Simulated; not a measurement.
Input

```yaml
crystal:
  lattice:
    - [-2.7853128701, 2.7843210294, 1.1874484674]
    - [2.7843210294, -2.7853128701, 1.1874484674]
    - [1.4794628354, 1.4794628354, -1.1892650255]
  atoms:
    - { symbol: Fe, position: [0.9999754054, 2.45946e-05, 1.0], spin: -0.298, spin_axis: [0, 0, 1] }
    - { symbol: Fe, position: [0.7500245946, 0.2499754054, 0.5], spin: -0.298, spin_axis: [0, 0, 1] }
hamiltonian:
  xc: lda
  pseudopotentials:
    kind: paw_fr
    paw:
      Fe: "pseudopotentials/Fe.paw"
basis:
  ecutwfc: 420
  fft_grid_basis: typed
kpoints:
  mp_grid: { grid: [16, 16, 15], shift: [0, 0, 0] }
magnetization:
  noncollinear: true
  spin_orbit: true
scf:
  occupations: { method: fermi_dirac, width: 0.05 }
```

Output

```
Warning: the record states the generating functional pbe (its physics header spells it `PBE`), which answers neither for hamiltonian.xc's functional nor for the lda family's — results may be inconsistent (PPs are generated against a specific XC)
Engine: dft, x86_64-unknown-linux-gnu
Pseudopotentials: kind: paw_fr
Pseudopotential: Fe, paw_fr, valence charge 16, recommended cutoff 420 eV (normal) 
Functional definition: SPW92
  exchange = slater_x
  correlation = pw_c
Crystal: 2 atoms, lattice volume = 19.563 Å³
Basis set: ecut = 420 eV, 365 PW (Γ)
Bands: 40, of which v1, the nominal top of the filled ones, is band 32 counted from 1 (31 counted from 0)
Symmetry: 2 space group operations + 2 with time reversal
Magnetic group: BNS 15.89 (UNI 96), of the structure as read, at distance tolerance 2.7e-5 Å
k-points: 1025 of 3840 (time reversal used)
Projection manifold: j_resolved (fully-relativistic pseudo-atomic orbitals)
Non-local potential: Fe, projectors of the file, l = 0: 3, l = 1: 4, l = 2: 6, l = 3: 2
PAW form: soft (Blöchl's): semilocal exchange-correlation on the pseudo side does not see the compensation charge
PAW frozen core: Fe, regenerated for the run's functional, and the local potential with it (the file was generated under x = pbe(κ = 0.804, μ = 0.2195149727645171), c = pbe(β = 0.06672455060314922))
PAW one-centre angular grid: Fe, 590 points (default); XC on 64 Gauss nodes
Initial density: superposition of atomic densities (chi_scale 0.1, normalization cell)
Starting moments: Σ|m| = 0.596 μB on 2 of 2 sites
Initial wavefunctions: pseudopotential atomic-orbital guess
Functional: x = slater, c = lda
SCF iter   1: F=—  HF=-8840.704796 eV  |F-HF|=—  |Δ(HF+E_count)|=         —  Δρ=1.37e-1  dr2=2.11e0  dr2_m=2.07e-2  ethr=3.10e-3  |M|=4.08e-1 ∫|m|=4.10e-1 μB  |m|>n=0.0e0 m-floor=0.0e0 τ_xc=4.1e-34  β_m=0.30  ⟨swp⟩=8.1  Hψ=200235  notcnv=0
SCF iter   2: F=—  HF=-8840.270483 eV  |F-HF|=—  |Δ(HF+E_count)|=   4.34e-1  Δρ=5.78e-2  dr2=3.94e-1  dr2_m=1.03e-2  ethr=3.10e-3  |M|=4.06e-1 ∫|m|=4.09e-1 μB  |m|>n=0.0e0 m-floor=0.0e0 τ_xc=2.4e-21  β_m=0.30  ⟨swp⟩=3.0  Hψ=72946  notcnv=0  defer=297
SCF iter   3: F=—  HF=-8840.124448 eV  |F-HF|=—  |Δ(HF+E_count)|=   1.46e-1  Δρ=1.09e-2  dr2=1.26e-2  dr2_m=5.33e-3  ethr=1.23e-3  |M|=4.06e-1 ∫|m|=4.09e-1 μB  |m|>n=0.0e0 m-floor=0.0e0 τ_xc=4.2e-21  β_m=0.30  ⟨swp⟩=2.0  Hψ=63257  notcnv=0  defer=297
SCF iter   4: F=—  HF=-8840.096796 eV  |F-HF|=—  |Δ(HF+E_count)|=   2.77e-2  Δρ=8.80e-3  dr2=1.60e-4  dr2_m=3.47e-3  ethr=3.94e-5  |M|=3.98e-1 ∫|m|=4.01e-1 μB  |m|>n=0.0e0 m-floor=0.0e0 τ_xc=5.2e-21  β_m=0.30  ⟨swp⟩=3.0  Hψ=91074  notcnv=0  defer=282
SCF iter   5: F=—  HF=-8840.100237 eV  |F-HF|=—  |Δ(HF+E_count)|=   3.44e-3  Δρ=7.12e-3  dr2=1.11e-3  dr2_m=2.27e-3  ethr=5.01e-7  |M|=3.91e-1 ∫|m|=3.95e-1 μB  |m|>n=0.0e0 m-floor=0.0e0 τ_xc=6.3e-21  β_m=0.30  ⟨swp⟩=2.5  Hψ=81299  notcnv=0  defer=280
SCF iter   6: F=—  HF=-8840.102176 eV  |F-HF|=—  |Δ(HF+E_count)|=   1.94e-3  Δρ=5.85e-3  dr2=3.74e-4  dr2_m=1.54e-3  ethr=5.01e-7  |M|=3.85e-1 ∫|m|=3.89e-1 μB  |m|>n=0.0e0 m-floor=0.0e0 τ_xc=6.9e-21  β_m=0.30  ⟨swp⟩=2.0  Hψ=79535  notcnv=0  defer=280
SCF iter   7: F=—  HF=-8840.102792 eV  |F-HF|=—  |Δ(HF+E_count)|=   6.16e-4  Δρ=4.82e-3  dr2=1.35e-4  dr2_m=1.04e-3  ethr=5.01e-7  |M|=3.80e-1 ∫|m|=3.84e-1 μB  |m|>n=0.0e0 m-floor=0.0e0 τ_xc=7.3e-21  β_m=0.30  ⟨swp⟩=2.0  Hψ=73724  notcnv=0  defer=280
SCF iter   8: F=—  HF=-8840.103065 eV  |F-HF|=—  |Δ(HF+E_count)|=   2.73e-4  Δρ=4.02e-3  dr2=8.07e-7  dr2_m=7.24e-4  ethr=4.21e-7  |M|=3.75e-1 ∫|m|=3.79e-1 μB  |m|>n=0.0e0 m-floor=0.0e0 τ_xc=7.7e-21  β_m=0.30  ⟨swp⟩=2.9  Hψ=62169  notcnv=0  defer=280
Mixer restart at iter 8: flushing history
spin-set hold released at iteration 8 (site moments contracting): the magnetisation degrees of freedom join the quasi-Newton model from the next iteration; the mixer history was flushed
SCF iter   9: F=—  HF=-8840.103162 eV  |F-HF|=—  |Δ(HF+E_count)|=   9.69e-5  Δρ=3.39e-3  dr2=2.04e-7  dr2_m=5.15e-4  ethr=3.13e-10  |M|=3.71e-1 ∫|m|=3.75e-1 μB  |m|>n=0.0e0 m-floor=0.0e0 τ_xc=8.0e-21  β_m=0.42  ⟨swp⟩=3.8  Hψ=124644  notcnv=0
SCF iter  10: F=—  HF=-8840.103340 eV  |F-HF|=—  |Δ(HF+E_count)|=   1.78e-4  Δρ=1.61e-3  dr2=1.26e-6  dr2_m=1.16e-4  ethr=3.13e-10  |M|=3.55e-1 ∫|m|=3.60e-1 μB  |m|>n=0.0e0 m-floor=0.0e0 τ_xc=8.8e-21  β_m=0.82  ⟨swp⟩=4.3  Hψ=147925  notcnv=0
SCF iter  11: F=—  HF=-8840.103423 eV  |F-HF|=—  |Δ(HF+E_count)|=   8.31e-5  Δρ=9.61e-4  dr2=8.42e-5  dr2_m=4.14e-5  ethr=6.38e-10  |M|=3.33e-1 ∫|m|=3.37e-1 μB  |m|>n=0.0e0 m-floor=0.0e0 τ_xc=8.6e-21  β_m=0.82  ⟨swp⟩=3.8  Hψ=116884  notcnv=0  defer=256
SCF iter  12: F=—  HF=-8840.103470 eV  |F-HF|=—  |Δ(HF+E_count)|=   4.68e-5  Δρ=1.28e-3  dr2=1.90e-4  dr2_m=2.95e-5  ethr=6.38e-10  |M|=3.25e-1 ∫|m|=3.29e-1 μB  |m|>n=0.0e0 m-floor=0.0e0 τ_xc=8.2e-21  β_m=0.15  ⟨swp⟩=4.0  Hψ=123847  notcnv=0  defer=228
SCF iter  13: F=—  HF=-8840.103444 eV  |F-HF|=—  |Δ(HF+E_count)|=   2.61e-5  Δρ=7.80e-4  dr2=1.61e-5  dr2_m=2.73e-5  ethr=6.38e-10  |M|=3.16e-1 ∫|m|=3.20e-1 μB  |m|>n=0.0e0 m-floor=0.0e0 τ_xc=7.6e-21  β_m=0.11  ⟨swp⟩=3.4  Hψ=111565  notcnv=0  defer=181
SCF iter  14: F=—  HF=-8840.103475 eV  |F-HF|=—  |Δ(HF+E_count)|=   3.10e-5  Δρ=6.65e-4  dr2=7.92e-7  dr2_m=1.98e-5  ethr=6.38e-10  |M|=2.98e-1 ∫|m|=3.01e-1 μB  |m|>n=0.0e0 m-floor=0.0e0 τ_xc=6.9e-21  β_m=0.37  ⟨swp⟩=3.0  Hψ=92222  notcnv=0  defer=165
SCF iter  15: F=—  HF=-8840.103565 eV  |F-HF|=—  |Δ(HF+E_count)|=   9.03e-5  Δρ=4.42e-4  dr2=2.86e-7  dr2_m=8.78e-6  ethr=6.38e-10  |M|=2.28e-1 ∫|m|=2.30e-1 μB  |m|>n=0.0e0 m-floor=0.0e0 τ_xc=4.2e-21  β_m=0.62  ⟨swp⟩=3.9  Hψ=120950  notcnv=0  defer=135
SCF iter  16: F=—  HF=-8840.103614 eV  |F-HF|=—  |Δ(HF+E_count)|=   4.94e-5  Δρ=2.67e-4  dr2=6.09e-7  dr2_m=3.22e-6  ethr=6.38e-10  |M|=1.53e-1 ∫|m|=1.55e-1 μB  |m|>n=0.0e0 m-floor=0.0e0 τ_xc=1.9e-21  β_m=0.79  ⟨swp⟩=3.9  Hψ=122654  notcnv=0  defer=71
SCF iter  17: F=—  HF=-8840.103638 eV  |F-HF|=—  |Δ(HF+E_count)|=   2.33e-5  Δρ=9.07e-5  dr2=4.16e-7  dr2_m=3.13e-7  ethr=6.38e-10  |M|=7.42e-2 ∫|m|=7.50e-2 μB  |m|>n=0.0e0 m-floor=0.0e0 τ_xc=4.2e-22  β_m=0.83  ⟨swp⟩=4.0  Hψ=122093  notcnv=0  defer=46
SCF iter  18: F=—  HF=-8840.103641 eV  |F-HF|=—  |Δ(HF+E_count)|=   3.83e-6  Δρ=5.02e-5  dr2=1.83e-7  dr2_m=7.43e-8  ethr=6.38e-10  |M|=4.28e-2 ∫|m|=4.33e-2 μB  |m|>n=0.0e0 m-floor=0.0e0 τ_xc=1.4e-22  β_m=0.86  ⟨swp⟩=3.4  Hψ=106016  notcnv=0  defer=41
SCF iter  19: F=—  HF=-8840.103643 eV  |F-HF|=—  |Δ(HF+E_count)|=   1.21e-6  Δρ=2.09e-5  dr2=3.38e-8  dr2_m=2.03e-8  ethr=3.13e-10  |M|=2.48e-2 ∫|m|=2.51e-2 μB  |m|>n=0.0e0 m-floor=0.0e0 τ_xc=4.7e-23  β_m=0.92  ⟨swp⟩=4.0  Hψ=137079  notcnv=0
SCF iter  20: F=—  HF=-8840.103643 eV  |F-HF|=—  |Δ(HF+E_count)|=   4.79e-7  Δρ=1.54e-5  dr2=4.27e-8  dr2_m=4.06e-9  ethr=1.05e-10  |M|=1.21e-2 ∫|m|=1.22e-2 μB  |m|>n=0.0e0 m-floor=0.0e0 τ_xc=1.1e-23  β_m=0.69  ⟨swp⟩=4.1  Hψ=140550  notcnv=0
SCF iter  21: F=—  HF=-8840.103643 eV  |F-HF|=—  |Δ(HF+E_count)|=   8.13e-8  Δρ=9.23e-6  dr2=4.09e-9  dr2_m=1.49e-9  ethr=1.05e-10  |M|=7.23e-3 ∫|m|=7.31e-3 μB  |m|>n=0.0e0 m-floor=0.0e0 τ_xc=4.1e-24  β_m=0.73  ⟨swp⟩=3.7  Hψ=120164  notcnv=0
SCF iter  22: F=—  HF=-8840.103643 eV  |F-HF|=—  |Δ(HF+E_count)|=   4.58e-8  Δρ=3.90e-6  dr2=1.43e-9  dr2_m=1.48e-10  ethr=1.28e-11  |M|=2.30e-3 ∫|m|=2.33e-3 μB  |m|>n=0.0e0 m-floor=0.0e0 τ_xc=4.7e-25  β_m=0.71  ⟨swp⟩=4.1  Hψ=142190  notcnv=0
SCF iter  23: F=-8840.103643 eV  HF=-8840.103643 eV  |F-HF|=3.55e-10  |Δ(HF+E_count)|=   4.50e-9  Δρ=1.87e-6  dr2=3.97e-10  dr2_m=2.87e-11  ethr=4.48e-12  |M|=7.00e-4 ∫|m|=7.08e-4 μB  |m|>n=0.0e0 m-floor=0.0e0 τ_xc=7.9e-26  ⟨swp⟩=4.0  Hψ=132333  notcnv=0
SCF 1 converged in 23 iterations: F = -8840.103643 eV  dr2 = 3.97e-10
SCF converged after 23 iterations
Magnetization: |M| = 0.0007 μB,  M = (-0.0000, -0.0000, -0.0007) μB
Absolute magnetization: 0.0007 μB (∫|m|, with the PAW one-centre terms)
  site 0: m = (-0.0000, -0.0000, -0.0003) μB, |m| = 0.0003 μB  (R = 0.95 Å)
  site 1: m = (-0.0000, -0.0000, -0.0003) μB, |m| = 0.0003 μB  (R = 0.95 Å)
Free energy (F): -8840.103643 eV
Harris-Foulkes:  -8840.103643 eV  (|F-HF|=3.55e-10)
Internal energy: -8840.074892 eV  (E = F + TS)
E sigma→0 (E₀):  -8840.089268 eV
Entropy (-TS):   -0.028751 eV (-14.376 meV/atom)
Fermi energy:    21.736080 eV
--- Per-component energies (eV) ---
  E_band       = -325.378244
  E_kinetic    = 715.339472
  E_local      = -3772.315042  (includes V_loc(G=0)·N_el)
  E_nonlocal   = 435.859321
  E_hartree    = 1598.042306
  E_xc         = -238.828545
  E_vxc        = -309.161059  (∫ρ·V_xc dr)
  E_paw        = -2607.255359  (= ΣΔE_a)
  E_vpaw       = -591.188750  (= ΣTr[D̂ρ^β])
  E_aug_tail   = 0.001632  (compensation charges beyond the density's cutoff)
  E_ewald      = -4971.725346
  E_core_change = 0.806667  (= ΣΔE_core)
  E_smearing   = -0.028751  (= −TS)
  E_closure    = 0.000000  (closes the sum)
  Σ components = -8840.103643   (vs F -8840.103643, Δ=0.00e0)
```

Launched by

```sh
dft run input.yaml --threads 2 --pin off --max-ram 5120MiB --backend cpu --events-out ev --progress --plain --runs-dir out
```

On 2 threads of Intel(R) Xeon(R) 6975P-C (Granite Rapids) (shared host) this took about 150 s of wall time and 290 s of CPU time, with 1.6 GiB at the peak.
